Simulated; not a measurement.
# Rh (bcc type): a single-point run

The task is a single-point run on Rh (bcc type).

Program: an electronic-structure code. Level of theory: DFT, PBE, PAW with the program's default frozen-core files, scalar-relativistic. These are calculated values, not measurements.

## 1. The starting structure

Symmetry: Im-3m, No. 229, cubic system. The conventional cell has a = 2.185 Å, b = 2.185 Å, c = 2.185 Å, α = 90.00°, β = 90.00°, γ = 90.00°. Rh (site symmetry m-3m) is surrounded by 8 Rh at 1.89 Å.

As a file:

```
Rh
1.0
    -1.09228    1.09228    1.09228
     1.09228   -1.09228    1.09228
     1.09228    1.09228   -1.09228
Rh
1
Direct
  0.00000 0.00000 0.00000
```

## 2. Input and run

input.yaml reads:

```yaml
crystal:
  lattice:
    - [-1.09227983, 1.09227983, 1.09227983]
    - [1.09227983, -1.09227983, 1.09227983]
    - [1.09227983, 1.09227983, -1.09227983]
  atoms:
    - { symbol: Rh, position: [0.0, 0.0, 0.0] }
kpoints:
  mp_grid: { grid: [16, 16, 16] }
scf:
  occupations: { method: fermi_dirac, width: 0.05 }
  max_iter: 80
hamiltonian:
  xc: pbe
  pseudopotentials: { kind: paw }
output:
  forces: true
  stress: true
  eigenvalues: true
  efg: { contact_densities: true }
```

On the command line:

```console
$ dft run input.yaml --threads 1 --pin off --max-ram 2048MiB --backend cpu --events-out ev --progress --plain --runs-dir out
```

**Question.** How will this run end, and is anything wrong with its input?

This run ends as converged, with warnings (gradients without spin orbit). It gives a pressure of 2546 GPa, which is large; a structure far from rest gives such values too, whatever the setting.

The structure is squeezed far below its natural size. The shortest distance in the input is 1.89 Å.

The cure: restore the intended size.

Timing: of two timed runs behind this, the shorter needed 2.2 s of wall time and the longer 2.5 s, on one thread of Arm Neoverse V1. The hosts were shared with other jobs. The program was a development build.
